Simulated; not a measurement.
Ca₂Ta₂O₇ at a changed volume: Coordination and ¹⁷O quadrupole coupling

Cell: an entry of the Crystallography Open Database (COD), relaxed with PBE at fixed cell and then changed (volume scaled by 1.01).

```cif
data_Ca2Ta2O7
_symmetry_space_group_name_H-M 'Fd-3m:1'
_symmetry_Int_Tables_number 227
_cell_length_a 10.4045
_cell_length_b 10.4045
_cell_length_c 10.4045
_cell_angle_alpha 90.000
_cell_angle_beta 90.000
_cell_angle_gamma 90.000
loop_
_atom_site_label
_atom_site_type_symbol
_atom_site_symmetry_multiplicity
_atom_site_Wyckoff_symbol
_atom_site_fract_x
_atom_site_fract_y
_atom_site_fract_z
Ca Ca 16 c 0.6250 0.6250 0.1250
Ta Ta 16 d 0.1250 0.1250 0.6250
O9 O 8 a 0.5000 0.5000 0.0000
O11 O 48 f 0.1945 0.5000 0.0000
```

One atom of each set is listed; the run and its k-mesh use a cell of 22 atoms with edges of 7.36, 7.36, 7.36 Å.

Computed with an electronic-structure code: DFT, PBE, plane waves and PAW, scalar-relativistic, 420 eV cutoff, Γ-centred 4×4×4 k-points, Fermi–Dirac smearing 0.02 eV.

Q(¹⁷O) = -25.58 mb.

Problem. Order the O environments from the weakest to the strongest quadrupole coupling.
A. O11: 2 Ta at 1.98 Å, angle 137°; also 2 Ca at 2.63 Å
B. O9: 4 Ca at 2.25 Å

Solution. B (0 MHz, η = –), A (0.454 MHz, η = 0.71).

O9 sits on a cubic site, where every gradient vanishes. At O11 V_zz stands upright on the plane of its two bonds (within 1°).

Without spin–orbit coupling the gradients at and beside Ta can be off by some per cent, at some sites by more.

The run behind this (22 atoms in its input) needed 15 s of wall time on one thread of Intel Xeon 6975P-C (Granite Rapids), with a peak memory of 0.74 GiB. The command was `dft run input.yaml --threads 1 --pin off --max-ram 3072MiB --backend cpu --events-out ev --progress --plain --runs-dir out`. The host was shared, and the program was a development build.
